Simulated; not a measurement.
The computed numbers are results of PBE, scalar-relativistic (no spin polarisation) in a plane-wave PAW code at 420 eV, Γ-centred 8×8×8 mesh, 0.05 eV Gaussian smearing. The datasets are the program's generated set soft_2.

A compound SrX has these computed properties.

- Space group: Pm-3m (No. 221)
- Conventional cell: a = 4.063 Å, b = 4.063 Å, c = 4.063 Å, α = 90.00°, β = 90.00°, γ = 90.00°
- Volume: 33.53 Å³/atom
- Band gap: zero (metallic)
- Density of states at the Fermi level: 0.77 states/(eV·atom)
- Bader charges: Sr 1.17; X -1.17 e
- Formation energy from the elements (0 K, uncorrected): -0.33 eV/atom
- Bulk modulus (Birch–Murnaghan): 25 GPa
- Pressure derivative B0′: 4.6

Sites: Sr on 1a, X on 1b.

Which element is X?
A. Ag
B. Sn
C. In
D. Cd

D. X is Cd, so the compound is SrCd.

The start was a prototype's sites filled with these elements; the Crystallography Open Database holds the compound in this structure. The relaxed cell is 5 % larger in volume than the cell of this structure in the Crystallography Open Database (32.07 Å³/atom, 1954).

Time and hardware: 8 of the runs behind this (PBE single point; inputs of 2 atoms) took 0.91 to 7.6 s of wall time each (median 0.94 s), on 2 threads of Intel Xeon Platinum 8375C (Ice Lake). The hosts were shared, so the times are rough. The program was a development build.
